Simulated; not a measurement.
# What DFT gives for ZrAu$_{2}$

```
Zr Au
1.0
     0.00000    3.95227    3.95227
     3.95227    0.00000    3.95227
     3.95227    3.95227    0.00000
Zr Au
2 4
Direct
  0.00000 0.00000 0.00000
  0.25000 0.25000 0.25000
  0.62500 0.62500 0.62500
  0.12500 0.62500 0.62500
  0.62500 0.62500 0.12500
  0.62500 0.12500 0.62500
```

Method: PBE, no spin polarisation; PAW, plane waves to 420 eV, 8×8×8 Γ-centred mesh, fermi-dirac occupations (width 0.0175 eV), atoms fixed.

**At the Fermi level.** It is a metal, with about 13 states/eV a cell as the mean within 0.25 eV of the Fermi level, mostly Zr d (70 %) and Au d (15 %).
**Charges.** Bader charges in e: Zr +1.32, Au -0.66. In the mean Zr gives up most and Au takes most.
**Stress.** The pressure is -5.9 GPa (compression positive), so with the atoms held at these fractions the cell would first shrink.
**Formation energy.** -0.13 eV an atom against the elements' usual phases (free molecules for gases, crystals otherwise, with no correction for O₂ or N₂), so it is bound against them; other compounds may still compete. Relaxing would lower it.

Origin: a known structure type with other elements, at an estimated volume, so it need not be a known compound. Caveats: many states at the Fermi level without spin polarisation, so a magnetic state may lie lower.

Run time: the run behind this (6 atoms in its input) took 42 s of wall time on one thread of Arm Neoverse V2, with a peak memory of 0.57 GiB. The command was `dft run input.yaml --threads 1 --pin off --max-ram 2560MiB --backend cpu --events-out ev --progress --plain --runs-dir out`. The host was shared, and the program was a development build.
